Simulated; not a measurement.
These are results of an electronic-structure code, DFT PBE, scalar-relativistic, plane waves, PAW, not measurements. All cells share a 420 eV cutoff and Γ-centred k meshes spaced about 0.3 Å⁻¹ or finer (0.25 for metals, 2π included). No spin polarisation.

These are static total energies at zero pressure.

Two forms of Si6C were relaxed alike.

1.

```cif
data_structure
_symmetry_space_group_name_H-M 'I4_1/amd:1'
_symmetry_Int_Tables_number 141
_cell_length_a 3.6352
_cell_length_b 3.6352
_cell_length_c 36.4572
_cell_angle_alpha 90.000
_cell_angle_beta 90.000
_cell_angle_gamma 90.000
_cell_volume 481.77
loop_
_atom_site_label
_atom_site_type_symbol
_atom_site_symmetry_multiplicity
_atom_site_Wyckoff_symbol
_atom_site_fract_x
_atom_site_fract_y
_atom_site_fract_z
_atom_site_occupancy
Si1 Si 8 e 0.00000 0.50000 0.39462 1
Si2 Si 8 e 0.00000 0.00000 0.43351 1
Si3 Si 8 e 0.50000 0.00000 0.47289 1
C1 C 4 a 0.00000 0.00000 0.00000 1
```

2.

```cif
data_structure
_symmetry_space_group_name_H-M 'R-3:H'
_symmetry_Int_Tables_number 148
_cell_length_a 9.6002
_cell_length_b 9.6002
_cell_length_c 8.9138
_cell_angle_alpha 90.000
_cell_angle_beta 90.000
_cell_angle_gamma 120.000
_cell_volume 711.46
loop_
_atom_site_label
_atom_site_type_symbol
_atom_site_symmetry_multiplicity
_atom_site_Wyckoff_symbol
_atom_site_fract_x
_atom_site_fract_y
_atom_site_fract_z
_atom_site_occupancy
Si1 Si 18 f 0.20809 0.16625 0.17900 1
Si2 Si 18 f 0.05772 0.23855 0.55918 1
C1 C 6 c 0.00000 0.00000 0.91089 1
```

Question: Which would you expect to be lower, and how large is the difference?

Answer: Cell 2 is lower, by 31 meV/atom. Cell 1 has Si and C ordered on diamond sites, space group I4_1/amd (No. 141), 17.2 Å³/atom and no gap on its mesh; cell 2 has Si and C ordered on diamond sites, space group R-3 (No. 148), 16.9 Å³/atom and a gap of 0.57 eV. Counting Si atoms around C (those within 1.25 times the shortest such distance or 1.15 times the sum of covalent radii, 1.27 where that leaves under three), cell 1 has C 4 and cell 2 has C 3. Cell 1 holds Si–Si nets (shortest 2.31 Å); cell 2 holds Si–Si bonds in all directions (shortest 2.32 Å) and C–C pairs (shortest 1.59 Å). Even the lower one lies +0.20 eV/atom against the reference forms of the elements (uncorrected), so neither is stable at this level. In cell 1, Si on its first site has 4 Si at 2.31 Å; around Si on its second site lie 4 Si at 2.31–2.32 Å; C has 4 Si at 2.07 Å; 1 more site not described. In cell 2, Si on its first site has 1 C at 2.00 Å and 3 Si at 2.35–2.41 Å; Si on its second site has 4 Si at 2.32–2.35 Å; C is surrounded by 1 C at 1.59 Å and 3 Si at 2.00 Å. Both come from trial cells of a structure search.

Kohn–Sham gaps at this level usually fall short of measured ones. The zero gap of I4_1/amd may come from the functional, which often closes small gaps. Trial moments fell under 0.15 μB along the way in I4_1/amd; another start might hold them. With atoms moved at random, cell 2 came back. Cell 1 had no clear such test and can be a saddle point.

Wall time of the runs, where recorded: PBE single point (2 runs, 14 atoms), 46 to 51 s each on one thread; PBE cell relaxation (2 runs, 14 atoms), 30 s to 5.2 min each on one thread; PBE phonon run, 5 min on 3 threads. They ran on Intel Xeon 6975P-C (Granite Rapids). Launch command of the longest: `dft run input.yaml --threads 1 --pin off --max-ram 2560MiB --backend cpu --events-out ev --progress --plain --runs-dir out`. Each time covers all that its run computed. The hosts were shared with other jobs. The program was a development build.
